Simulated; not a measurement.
Cd₄Te₃Se (P-4m2) at 3 levels of theory

One geometry, relaxed with PBE; plane waves with PAW potentials, scalar-relativistic. No spin polarisation. Gaps are the least over mesh and band path; pressure is positive in compression.

```
Cd Te Se
1.0
     4.61101    0.00000    0.00000
     0.00000    4.61101    0.00000
     0.00000    0.00000   12.99241
Cd Te Se
4 3 1
Direct
  0.50000 0.00000 0.62973
  0.00000 0.50000 0.88816
  0.50000 0.00000 0.11184
  0.00000 0.50000 0.37027
  0.50000 0.50000 0.24092
  0.00000 0.00000 0.50000
  0.50000 0.50000 0.75908
  0.00000 0.00000 0.00000
```

```
level  cutoff (eV)  k mesh  gap (eV)  pressure (GPa)
  PBE          420   8×8×4      0.48             0.0
```

**Question.** What comes out on the same cell with r2SCAN, LDA?

**Answer.**
```tsv
level	cutoff (eV)	k mesh	gap (eV)	pressure (GPa)
r2SCAN	500	8×8×4	0.96	-1.1
LDA	420	8×8×4	0.23	-3.7
```

Spin-orbit coupling matters for the bands of heavy elements and is left out.

It was reached by relaxing an invented guess, and it needn't be the stable form of this composition.

Timing: 4 of the runs behind this (inputs of 8 atoms) took 5.3 to 11 min of wall time each, on one thread of Intel Xeon Platinum 8488C (Sapphire Rapids). For example: PBE cell relaxation, 5.3 min; r2SCAN single point, 11 min. Each time covers all that its run computed. The hosts were shared, and the program was a development build.
